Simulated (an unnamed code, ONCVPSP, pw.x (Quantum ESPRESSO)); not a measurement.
# Th: does the ONCV potential hold in the solid?

thorium, optimised norm-conserving Vanderbilt (ONCV), made with ONCVPSP 4.0.1.1 (patched build) (PBE, scalar-relativistic). Core [Xe] 4f14 5d10, reference 6s2 6p6 6d2 7s2. Waves: 6s+7s: rc 2.90 bohr, ncon 4, nbas 9, qcut 3.5 1/bohr, 2 projectors; 6p: rc 2.70 bohr, ncon 4, nbas 8, qcut 5.3 1/bohr, 2 projectors, debl 0.7 Ha; 6d: rc 2.95 bohr, ncon 4, nbas 7, qcut 3.5 1/bohr, 2 projectors, debl 1.5 Ha; f scattering state at 0.15 Ha: rc 2.80 bohr, ncon 3, nbas 8, qcut 4.3 1/bohr, 2 projectors, debl 0.5 Ha. Local part: polynomial inside 1.85 bohr (lpopt 5, dvloc0 2 Ha). Core correction: polynomial model core, fcfact 0.55.

In the p channel the program set the typed energies aside and used -0.857, 0.250 Ha. In the f channel the program set the typed energies aside and used -0.140, 0.360 Ha.

Atomic tests: cutoffs needed: 8.3 Ha and 11 Ha (the cutoffs (Ha) at which the residual kinetic energy of the hardest occupied pseudo-wave falls to 1 and 0.1 mHa per electron) The cutoffs count occupied waves only; projector 1 of the f channel, the hardest unoccupied one, needs 33 Ha at the loose tolerance.; ghost test: no bound ghost flagged; GHOST(+) flagged for s at 44.7 eV; configuration tests: 1 of 4 tests not solved or not reliable.

Crystal test: bcc Th in pw.x 7.5, no spin, 12³ k-points, Fermi–Dirac smearing 0.01 Ry, cutoffs 50/200 Ry. The reference is all-electron LAPW (unnamed code) with the same functional, mesh and smearing; V0 and B0 come from Birch–Murnaghan fits to the pressures at five volumes. Errors are pseudo minus all-electron; Δ is the rms difference of the E(V) curves that follow from these fits, minima aligned, over ±6 % about the mean V0. Mesh and smearing are coarse, so the numbers serve the comparison and aren't converged zero-temperature values; the lattice is a test structure that the element need not adopt.

All-electron: a0 = 4.029 Å (V0 = 32.69 Å³/atom), B0 = 58.8 GPa.

Task: How far does the potential miss the all-electron equation of state?

Result: mean pressure error (GPa): -0.79; a0 (Å): 4.010; a0 error (%): -0.47; B0 error (%): -2.1; Δ (meV/atom): 5.9. The generator flags a localised state at positive energy (s at 45 eV). Atomic configuration tests: 1 of 4 tests not solved or not reliable.

```
V (Å³/atom)  P all-electron (GPa)  P pseudo (GPa)
     31.235                  2.92            1.91
     32.057                  1.19            0.32
     32.879                 -0.33           -1.10
     33.701                 -1.69           -2.36
     34.523                 -2.89           -3.49
```

Task: At the middle volume, how do free energy and pressure move when the wave cutoff is lowered (ecutrho kept at four times it)?

Result:

| cutoff (Ry) | shift of F (meV/atom) | shift of P (GPa) |
| --- | --- | --- |
| 22 | +21.3 | +0.03 |
| 30 | +4.9 | +0.24 |
| 40 | +3.3 | +0.12 |

The run at the middle volume (72 k-points, 7 iterations) took about 32 s on one core of a shared host (Neoverse-N1, 64 threads, 124 GiB, load 53).
